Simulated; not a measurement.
Two free-standing sheets computed with an electronic-structure code: HfO2 (1T monolayer, relaxed with r2SCAN, a = 3.232 Å); ZrO2 (2H monolayer, relaxed with r2SCAN, a = 3.131 Å). Levels count from the vacuum; they are Kohn-Sham or hybrid levels of free sheets, without interface dipoles, strain from stacking or quasiparticle shifts. Simulated, non-magnetic, generated structures, which need not be known phases.

```json
{"level": "PBE", "HfO2 valence top (eV)": "-7.81", "HfO2 conduction bottom (eV)": "-2.88", "ZrO2 valence top (eV)": "-8.06", "ZrO2 conduction bottom (eV)": "-6.34"}
{"level": "r2SCAN", "HfO2 valence top (eV)": "-8.21", "HfO2 conduction bottom (eV)": "-2.74", "ZrO2 valence top (eV)": "-8.48", "ZrO2 conduction bottom (eV)": "-6.35"}
{"level": "HSE06", "HfO2 valence top (eV)": "-8.96", "HfO2 conduction bottom (eV)": "-2.35", "ZrO2 valence top (eV)": "-9.30", "ZrO2 conduction bottom (eV)": "-6.14"}
{"level": "HSE06+SOC", "HfO2 valence top (eV)": "-8.96", "HfO2 conduction bottom (eV)": "-2.36", "ZrO2 valence top (eV)": "-9.29", "ZrO2 conduction bottom (eV)": "-6.16"}
{"level": "PBE0", "HfO2 valence top (eV)": "-9.36", "HfO2 conduction bottom (eV)": "-1.98", "ZrO2 valence top (eV)": "-9.70", "ZrO2 conduction bottom (eV)": "-5.79"}
```

**Question.** Work out the band offsets of the pair with HSE06+SOC.

**Answer.** Valence offset: -8.96 − (-9.29) = 0.33 eV, with HfO2 on top. Conduction offset: |-2.36 − (-6.16)| = 3.80 eV, with ZrO2 lower.

**Question.** Which type of alignment is that, and where do carriers collect?

**Answer.** Type II: holes collect in HfO2 and electrons in ZrO2, across an interlayer gap of -6.16 − (-8.96) = 2.80 eV. All levels in the table give this type.

**Question.** What is the lattice mismatch?

**Answer.** (3.131 − 3.232)/3.232 = -3.1 %, so a stack forms a moiré pattern or strains both layers.

**Question.** Do the edges of ZrO2 straddle the water redox levels at pH 0, −4.44 and −5.67 eV?

**Answer.** The conduction bottom, -6.16 eV, lies 1.72 eV below H⁺/H₂, and the valence top, -9.29 eV, 3.62 eV below O₂/H₂O: no.

Only the levels marked +SOC include spin-orbit coupling.

Where an edge lies off the special points, it is a point of the mesh or the k point where a search put PBE's edge or least direct gap, reused for the other functionals, whose own edges may lie a little apart; PBE's own value is read along its path and can be a few hundredths of an eV high.

The meshes of the hybrids are coarse, so their gaps aren't converged to the digits shown.

Run times: 14 timed runs behind this (inputs of 3 atoms) took 4.3 to 73 s of wall time each (median 24 s), on 2 threads of AMD EPYC 7R13 (Zen 3), plus one NVIDIA H100 GPU for 10 of the runs. Among them: PBE band structure (2 runs), 4.3 to 4.8 s each on 2 threads; r2SCAN single point (2 runs), 8 to 8.1 s each on 2 threads; r2SCAN relaxation (2 runs), 12 to 28 s each on one NVIDIA H100 GPU, with 2 threads; PBE relaxation (2 runs), 7.7 to 45 s each on one NVIDIA H100 GPU, with 2 threads; PBE0 single point (2 runs), 23 to 59 s each on one NVIDIA H100 GPU, with 2 threads; HSE06 single point (2 runs), 25 to 73 s each on one NVIDIA H100 GPU, with 2 threads. Each time covers all that its run computed. The hosts were shared with other jobs. The program was a development build.
